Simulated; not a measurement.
The calculation used DFT PBE, scalar-relativistic, plane waves, PAW. Settings: cutoff 420 eV, Γ-centred meshes spaced at most about 0.3 Å⁻¹, and about 0.25 Å⁻¹ or finer for metals (2π included), Gaussian smearing. No spin polarisation.

Each guess is relaxed in cell and atoms at zero pressure, on a coarse mesh first where it starts far from rest and then on a converged one. The steps can't lower the symmetry of the start, but it can rise. Energies are static (0 K, no zero-point motion).

Two unrelaxed guesses for Si₂P:

A.

```cif
data_structure
_symmetry_space_group_name_H-M 'P4/nmm:1'
_symmetry_Int_Tables_number 129
_cell_length_a 3.7255
_cell_length_b 3.7255
_cell_length_c 6.1352
_cell_angle_alpha 90.000
_cell_angle_beta 90.000
_cell_angle_gamma 90.000
_cell_volume 85.15
loop_
_atom_site_label
_atom_site_type_symbol
_atom_site_symmetry_multiplicity
_atom_site_Wyckoff_symbol
_atom_site_fract_x
_atom_site_fract_y
_atom_site_fract_z
_atom_site_occupancy
Si1 Si 2 a 0.00000 0.00000 0.00000 1
Si2 Si 2 c 0.00000 0.50000 0.33000 1
P1 P 2 c 0.00000 0.50000 0.73500 1
```

B.

```cif
data_structure
_symmetry_space_group_name_H-M 'P4/mmm'
_symmetry_Int_Tables_number 123
_cell_length_a 3.4984
_cell_length_b 3.4984
_cell_length_c 4.8969
_cell_angle_alpha 90.000
_cell_angle_beta 90.000
_cell_angle_gamma 90.000
_cell_volume 59.93
loop_
_atom_site_label
_atom_site_type_symbol
_atom_site_symmetry_multiplicity
_atom_site_Wyckoff_symbol
_atom_site_fract_x
_atom_site_fract_y
_atom_site_fract_z
_atom_site_occupancy
Si1 Si 2 g 0.00000 0.00000 0.75704 1
P1 P 1 c 0.50000 0.50000 0.00000 1
```

Task: Which guess leads to the lower structure, and by how much?

Result: A ends lower, by 187 meV/atom. A: P4/nmm at 14.2 Å³/atom → P4/nmm at 16.5 Å³/atom; B: P4/mmm at 20.0 Å³/atom → P4/mmm at 16.5 Å³/atom. Counting P atoms around Si (those within 1.25 times the shortest such distance or 1.15 times the sum of covalent radii; the shortest distance is added where it is long for a bond; a slash parts the counts of unlike sites), the end of A has Si 4 from 3.5 Å/5 and the end of B has Si 4. The end of A holds Si–Si nets (shortest 2.44 Å); the end of B holds Si–Si chains (shortest 2.44 Å). End of A. Conventional cell: a = 3.444 Å, c = 8.332 Å. Around Si on a site of symmetry -4m2 lie 4 Si at 2.44 Å; Si on a site of symmetry 4mm has 5 P at 2.39–2.44 Å; P is surrounded by 5 Si at 2.39–2.44 Å. End of B. Conventional cell: a = 3.157 Å, c = 4.957 Å. Around Si lie 2 Si at 2.44–2.52 Å, 4 P at 2.56 Å and 4 Si at 3.16 Å; P is surrounded by 8 Si at 2.56 Å and 4 P at 3.16 Å.

Ends held by symmetry can be saddle points. Neither end is the lowest form computed: that has space group P-3m1 (No. 164) and lies 0.39 eV/atom below the better end. Even the lowest of the cells shown lies +0.33 eV/atom against the elements. Weakly bound directions are ill-defined at this level, which has no dispersion term (P4/nmm), and this can change margins and order among such cells. In P4/mmm an odd number of electrons in the primitive cell allows no gap without spin; a larger cell or a magnetic state could open one. Some candidate types were left out of the draw beforehand, so a known form may be missing.
